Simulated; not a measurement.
Theory: DFT PBE, scalar-relativistic, plane waves, PAW, and for the lanthanide a 4f-in-core norm-conserving potential. Settings: cutoff 690 eV, Γ-centred meshes spaced at most about 0.3 Å⁻¹, and about 0.25 Å⁻¹ or finer for metals (2π included), Gaussian smearing. Collinear spin in cells that started with moments and kept them past the coarse steps, no spin elsewhere.

Temperature and zero-point effects are left out.

Two forms of SmNbS3 were relaxed alike.

A. (site moments Nb 2.8; S -0.3 (×3) μB)

```yaml
crystal:
  lattice:
    - [5.24014, 0.00000, 0.00000]
    - [0.00000, 5.24014, 0.00000]
    - [0.00000, 0.00000, 5.24014]
  atoms:
    - { symbol: Sm, position: [0.50000, 0.50000, 0.50000] }
    - { symbol: Nb, position: [0.00000, 0.00000, 0.00000] }
    - { symbol: S, position: [0.00000, 0.50000, 0.50000] }
    - { symbol: S, position: [0.50000, 0.00000, 0.50000] }
    - { symbol: S, position: [0.50000, 0.50000, 0.00000] }
```

B. (site moments under 0.1 μB)

```yaml
crystal:
  lattice:
    - [4.77052, 0.00000, 0.00000]
    - [0.00000, 4.77052, 0.00000]
    - [0.00000, 0.00000, 4.77052]
  atoms:
    - { symbol: Sm, position: [0.50000, 0.50000, 0.50000] }
    - { symbol: Nb, position: [0.00000, 0.00000, 0.00000] }
    - { symbol: S, position: [0.00000, 0.50000, 0.00000] }
    - { symbol: S, position: [0.00000, 0.00000, 0.50000] }
    - { symbol: S, position: [0.50000, 0.00000, 0.00000] }
```

Task: Which placement of the atoms is lower in energy, and by how much?

Result: B is lower, by 1.18 eV/atom. The two share one framework of sites and differ in which element sits where. A has the cubic perovskite type, space group Pm-3m (No. 221), 28.8 Å³/atom and no gap on its mesh; B has the cubic perovskite type, space group Pm-3m (No. 221), 21.7 Å³/atom and no gap. Counting S atoms around Nb and Sm (those within 1.25 times the shortest such distance or 1.15 times the sum of covalent radii, 1.27 where that leaves under three; the shortest distance is added where it exceeds 1.18 times the sum of covalent radii), A has Sm 6, Nb 12 from 3.7 Å and B has Sm 12, Nb 6. Their magnetic states differ too. The denser one is the lower, and pressure would at first widen the difference. In A, Sm is surrounded by 6 S at 2.62 Å; Nb has 12 S at 3.71 Å; S has 2 Sm at 2.62 Å, 4 Nb at 3.71 Å and 8 S at 3.71 Å. In B, around Sm lie 12 S at 3.37 Å; Nb has 6 S at 2.39 Å; around S lie 2 Nb at 2.39 Å, 4 Sm at 3.37 Å and 8 S at 3.37 Å. Both come from invented guesses. A third cell relaxed alike, in P4mm, lies 131 meV/atom below the lower of the two.

Another magnetic order may lie lower. Cells relaxed within their symmetry can be saddle points.

The lanthanide is trivalent by construction, without f bands, f moments or other valences.

Time and hardware: 3 of the runs behind this (PBE cell relaxation; inputs of 5 atoms) needed 2.6 to 12 min of wall time each, on one thread of Intel Xeon at 2.7 GHz. Launch command: `dft run input.yaml --threads 1 --pin off --max-ram 2560MiB --backend cpu --events-out ev --progress --plain --runs-dir out`. The hosts were shared, so the times are rough. The program was a development build.
